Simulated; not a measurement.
MgNb2O4: competing structures

Computed with an electronic-structure code, DFT PBE, scalar-relativistic, plane waves, PAW. All cells share a 420 eV cutoff and Γ-centred k meshes spaced at most about 0.3 Å⁻¹ (about 0.25 or finer for metals, 2π included). No spin polarisation.

Energies over the elements count from the elements' standard structures at the same level (O₂ as a molecule), with no fitted energy shifts.

All energies are static (0 K, no zero-point motion). Larger cells and other orderings weren't all tried, so the list isn't exhaustive. Kohn–Sham gaps at this level usually fall short of measured ones. A magnetic state wasn't ruled out in cells without spin, among them Cmcm, Fd-3m.

Invented guesses were relaxed alike, and ends that match in structure were merged. ΔE counts from the first row. Coordination counts O atoms around Mg and Nb (those within 1.25 times the shortest such distance or 1.15 times the sum of covalent radii). The ends were matched against large subsets of the Crystallography Open Database and the Materials Project, so a missing match doesn't prove that a structure is unreported.

```
#                         reached from     type and space group  atoms  Å³/atom  coordination  ΔE (meV/atom)  gap on mesh (eV)  in databases
1  a cell proposed by chemical analogy            Pmma (No. 51)     14     11.3    Mg 6, Nb 6              0              1.23      no match
2  a cell proposed by chemical analogy            Cmcm (No. 63)     14     10.6    Mg 6, Nb 6            150              0.00      no match
3  a cell proposed by chemical analogy  spinel, Fd-3m (No. 227)     14     11.8    Mg 4, Nb 6            200              0.00      no match
```

The lowest: Space group Pmma (No. 51), orthorhombic, a = 10.702 Å, b = 2.954 Å, c = 5.017 Å. Mg has 6 O at 2.11–2.13 Å, 2 Mg at 2.95 Å and 6 Nb at 3.17–3.18 Å; Nb on its first site is surrounded by 6 O at 2.11–2.13 Å, 6 Nb at 2.88–2.95 Å and 4 Mg at 3.17 Å; around Nb on its second site lie 6 O at 2.13–2.21 Å, 6 Nb at 2.88–2.95 Å and 2 Mg at 3.18 Å; O on its first site is surrounded by 3 Nb at 2.11–2.13 Å and 1 Mg at 2.11 Å; O on its second site has 3 Nb at 2.13–2.21 Å and 2 Mg at 2.13 Å. Its energy over the elements is −2.483 eV/atom. Whether it is stable depends on the other phases of the system, which aren't compared here. An observed structure of this formula, if there is one, may be missing.

Space group Pmma (No. 51). a = 10.702 Å, b = 2.954 Å, c = 5.017 Å, α = 90.00°, β = 90.00°, γ = 90.00°
```
atom  site  symmetry       x       y       z
  Mg    2a     .2/m.  0.5000  0.0000  0.0000
  Nb    2f       mm2  0.2500  0.5000  0.1650
  Nb    2e       mm2  0.2500  0.0000  0.6567
   O    4i       .m.  0.3708  0.0000  0.3183
   O    4j       .m.  0.1226  0.5000  0.8389
```

The second: Space group Cmcm (No. 63), orthorhombic, a = 2.822 Å, b = 9.944 Å, c = 10.569 Å. Mg has 6 O at 2.08–2.16 Å, 2 O at 2.80 Å, 2 Mg at 2.82 Å and 2 Nb at 3.20 Å; Nb is surrounded by 6 O at 2.15–2.18 Å, 4 Nb at 2.77–2.82 Å and 1 Mg at 3.20 Å; O on a site of symmetry m2m is surrounded by 2 Mg at 2.08 Å and 2 Nb at 2.16 Å; O on a site of symmetry m is surrounded by 3 Nb at 2.15 Å and 2 Mg at 2.16 Å; 1 more site not described. Counting O atoms around Mg and Nb, the first and the second both have Mg 6, Nb 6. Cells relaxed within their symmetry can be saddle points. Some candidate types were left out of the draw beforehand, so a known form may be missing.
